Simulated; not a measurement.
## Quadrupolar parameters in Mo₂N

The cell is an entry of the Crystallography Open Database (COD), ions relaxed with PBE at fixed cell.

Space group I4_1/amd:1 (No. 141); a = 4.2000, c = 8.0000 Å.

```csv
site,Wyckoff,site symmetry,x,y,z
Mo,8e,2mm.,0.0000,0.0000,0.2610
N,4a,-4m2,0.0000,0.0000,0.0000
```

One atom of each set is listed; the run and its k-mesh use a cell of 6 atoms with edges of 4.98, 4.98, 4.98 Å.

All values are calculated (DFT, LDA, plane waves and PAW, scalar-relativistic, 420 eV cutoff, Γ-centred 16×16×16 k-points, Fermi–Dirac smearing 0.05 eV), not measured.

C_Q = eQV_zz/h, which is 24.18 MHz for Q = 1 b and V_zz = 10²¹ V/m²; η = (V_xx − V_yy)/V_zz.

Mo-95: I = 5/2, Q = -22.00 mb; N-14: I = 1, Q = 20.44 mb. Nuclear quadrupole moments: year-2017 set (Pyykkö).

```
site  atoms          first shell  V_xx, V_yy, V_zz (10²¹ V/m²)     η  C_Q (MHz)
  Mo      4   3 N at 2.09–2.10 Å             1.52, 3.18, -4.70  0.35       2.50
   N      2  6 Mo at 2.09–2.10 Å            -0.67, -0.67, 1.33  0.00      0.658
```

An axis of threefold or higher order runs through N, so V_zz lies along it and η is zero. At Mo V_zz stands upright on the plane through its three neighbours (within 1°).

At this cell the LDA pressure is -5 GPa, so with LDA the cell would shrink if it were relaxed. With no gap above 0.1 eV, as in a metal, the gradients can converge slowly in k. Without spin–orbit coupling (the program notes it for Mo) the gradients can shift by some per cent, and by up to a factor of two, as the program warns.

The run behind this (6 atoms in its input) took 44 s on one thread of Intel Xeon 6975P-C (Granite Rapids), with a peak memory of 0.88 GiB. The command was `dft run input.yaml --threads 1 --pin off --max-ram 3072MiB --backend cpu --events-out ev --progress --plain --runs-dir out`. The host was shared with other jobs. The program was a development build.
